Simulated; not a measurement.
## TiO at a changed volume — coordination and Ti-49 quadrupole coupling

Cell: a COD entry, relaxed with PBE at fixed cell and then changed (volume scaled by 1.06, ions relaxed).

```cif
data_structure
_symmetry_space_group_name_H-M 'P 1'
_symmetry_Int_Tables_number 1
_cell_length_a 5.2088
_cell_length_b 5.2088
_cell_length_c 5.9698
_cell_angle_alpha 105.983
_cell_angle_beta 105.983
_cell_angle_gamma 47.832
_cell_volume 114.47
loop_
_atom_site_label
_atom_site_type_symbol
_atom_site_fract_x
_atom_site_fract_y
_atom_site_fract_z
_atom_site_occupancy
Ti1 Ti 0.00000 0.00000 0.50000 1
Ti2 Ti 0.33825 0.33825 0.17385 1
Ti3 Ti 0.66175 0.66175 0.82615 1
Ti4 Ti 0.35293 0.35293 0.67671 1
Ti5 Ti 0.64707 0.64707 0.32329 1
O6 O 0.17405 0.17405 0.34948 1
O7 O 0.82595 0.82595 0.65052 1
O8 O 0.17543 0.17543 0.82894 1
O9 O 0.82457 0.82457 0.17106 1
O10 O 0.50000 0.50000 0.00000 1
```

Atom numbers follow the list; atoms alike are taken as one site, whose name carries the number of the first.

Method: Kohn–Sham DFT, PBE, plane waves and PAW, scalar-relativistic, collinear spin, 420 eV cutoff, Γ-centred 10×10×7 k-points, Fermi–Dirac smearing 0.05 eV. Start moments as typed (μB): 2 on each Ti, none on the rest.

Q(Ti-49) = 247.0 mb.

Task: Order the Ti environments from the weakest to the strongest quadrupole coupling.
A. Ti2: 5 O at 2.10–2.17 Å
B. Ti4: 5 O at 2.01–2.17 Å
C. Ti1: 4 O at 2.11–2.16 Å

Result: A (16.8 MHz, η = 0.11), B (24.6 MHz, η = 0.49), C (44.4 MHz, η = 0.46).

The run finds no gap above 0.1 eV (a metal, or nearly one), so the gradients can move by 10 % or more with the k-mesh. Semilocal functionals can leave a metal where correlation in the d or f shell opens a gap in the real compound, and that would change the values at and beside Ti. At this changed cell the PBE pressure is -9 GPa. The start moments die out, and the run ends without spin.

Cost: the run behind this (10 atoms in its input) took 1.9 min of wall time on 4 threads of Intel Xeon 6975P-C (Granite Rapids), with a peak memory of 2.3 GiB. Launch command: `dft run input.yaml --threads 4 --pin off --max-ram 8192MiB --backend cpu --events-out ev --progress --plain --runs-dir out`. The host was shared, and the program was a development build.
